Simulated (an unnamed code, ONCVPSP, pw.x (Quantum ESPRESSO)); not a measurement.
# What a changed setting does to a pw.x run (fcc Si)

Potential: optimised norm-conserving Vanderbilt (ONCV), ONCVPSP 4.0.1.1 (patched build), PBE; core [Ne], reference 3s2 3p2; waves: 3s: rc 1.50 bohr, ncon 3, nbas 7, qcut 3.4 1/bohr, 2 projectors, debl 0.4 Ha; 3p: rc 1.70 bohr, ncon 4, nbas 8, qcut 4 1/bohr, 2 projectors, debl 0.5 Ha; d scattering state at 0.24 Ha: rc 1.60 bohr, ncon 5, nbas 8, qcut 5.4 1/bohr, 2 projectors, debl 2.1 Ha; local part: polynomial inside 1.25 bohr (lpopt 5, dvloc0 2 Ha); core correction: none.

The reference run (k-mesh 15³, cutoffs 120/480 Ry, Fermi–Dirac 0.01 Ry, mixing_beta 0.4, conv_thr 1e-9, no spin) gives 0.87 GPa at 14.425 Å³/atom, where all-electron LAPW gives 0.32 GPa. This run, with its own iteration cap, changes ecutrho/ecutwfc to 1, a wrong or extreme entry chosen on purpose.

```
&control
  calculation='scf', prefix='x', pseudo_dir='./', outdir='./tmp', tstress=.true., disk_io='none'
/
&system
  ibrav=0, nat=1, ntyp=1, ecutwfc=120, ecutrho=120, nbnd=9,
  occupations='smearing', smearing='fd', degauss=0.01
/
&electrons
  conv_thr=1e-09, mixing_beta=0.4, electron_maxstep=70
/
ATOMIC_SPECIES
Si 1.0 Si.UPF
CELL_PARAMETERS angstrom
  0.00000000 1.93209559 1.93209559
  1.93209559 0.00000000 1.93209559
  1.93209559 1.93209559 0.00000000
ATOMIC_POSITIONS crystal
Si 0.0000 0.0000 0.0000
K_POINTS automatic
15 15 15 0 0 0
```

```bash
pw.x < Si.scf.in > Si.scf.out
```

**Question.** How does the run end?

**Answer.** It stops with "set_cutoff: ecutrho <= ecutwfc?!?".

```
Error in routine set_cutoff (1):
     ecutrho <= ecutwfc?!?
```

Time and hardware: one of the runs behind this, made with ONCVPSP, needed 4.3 s (wall time) on one thread of Arm Neoverse N1. The command was `oncvpsp.x < Si.dat > Si.out`. The host was shared with other jobs, which can slow a run. The version of Quantum ESPRESSO was 7.5.
